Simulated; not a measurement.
## What a trial cell of BeCd2S3 relaxes into

All numbers below come from DFT PBE, scalar-relativistic, plane waves, PAW. Cutoff 420 eV, Gaussian smearing, Γ-centred meshes. Cell and atoms relax first on a coarse mesh, the cell is then made exact in the group found at 0.06 to 0.08 Å, and last on a converged mesh; the steps can't lower the symmetry of their start. No spin polarisation.

This trial cell of BeCd2S3 was written down by chemical analogy (Imm2, No. 44). Its size is a guess.

```cif
data_structure
_symmetry_space_group_name_H-M 'Imm2'
_symmetry_Int_Tables_number 44
_cell_length_a 3.8400
_cell_length_b 11.5200
_cell_length_c 5.4300
_cell_angle_alpha 90.000
_cell_angle_beta 90.000
_cell_angle_gamma 90.000
_cell_volume 240.21
loop_
_atom_site_label
_atom_site_type_symbol
_atom_site_symmetry_multiplicity
_atom_site_Wyckoff_symbol
_atom_site_fract_x
_atom_site_fract_y
_atom_site_fract_z
_atom_site_occupancy
Be1 Be 2 a 0.00000 0.00000 0.00000 1
Cd1 Cd 4 d 0.50000 0.16700 0.50000 1
S1 S 2 b 0.50000 0.00000 0.23000 1
S2 S 4 d 0.50000 0.33300 0.25000 1
```

Formation energies are uncorrected and refer to the elements' standard structures at the same level.

Task: Describe the relaxed structure.

Result: The symmetry stays Imm2 (No. 44). The volume per atom grows by 7.4 %, from 20.0 to 21.5 Å³. The shortest distance goes from 2.29 Å (Be–S) to 2.10 Å (Be–S). Conventional cell: a = 3.869 Å, b = 11.762 Å, c = 5.672 Å. Be has 2 S at 2.10 Å and 2 S at 2.24 Å; Cd is surrounded by 4 S at 2.54–2.56 Å; S on a site of symmetry mm2 has 2 Be at 2.24 Å and 2 Cd at 2.55 Å; S on a site of symmetry m has 1 Be at 2.10 Å and 3 Cd at 2.54–2.56 Å.

```cif
data_structure
_symmetry_space_group_name_H-M 'Imm2'
_symmetry_Int_Tables_number 44
_cell_length_a 3.8687
_cell_length_b 11.7622
_cell_length_c 5.6717
_cell_angle_alpha 90.000
_cell_angle_beta 90.000
_cell_angle_gamma 90.000
_cell_volume 258.09
loop_
_atom_site_label
_atom_site_type_symbol
_atom_site_symmetry_multiplicity
_atom_site_Wyckoff_symbol
_atom_site_fract_x
_atom_site_fract_y
_atom_site_fract_z
_atom_site_occupancy
Be1 Be 2 a 0.00000 0.00000 0.99008 1
Cd1 Cd 4 d 0.50000 0.15944 0.49298 1
S1 S 2 b 0.50000 0.00000 0.18805 1
S2 S 4 d 0.50000 0.35190 0.28296 1
```

Task: How does it come out in energy, and is it a metal?

Result: The energy over the elements is −0.739 eV/atom and the gap on the 8×8×8 mesh of the 6-atom cell is 1.67 eV.

The last run used Gaussian smearing of 0.02 eV. Kohn–Sham gaps at this level usually fall short of measured ones. The reference form of S is held partly by dispersion forces, which this level lacks. A later test with randomly moved atoms came back to the same energy, though modes that don't fit the test's cell weren't probed. Another cell of the same search, in Cmc2_1, lies 29 meV/atom lower, so this cell isn't the stable form at this level.

Run times: 3 of the runs behind this (PBE cell relaxation; inputs of 6 to 12 atoms) took 32 s to 4.8 min of wall time each, on one thread of Intel Xeon at 2.7 GHz. Launch command: `dft run input.yaml --threads 1 --pin off --max-ram 2560MiB --backend cpu --events-out ev --progress --plain --runs-dir out`. The hosts were shared, so the times are rough. The program was a development build.
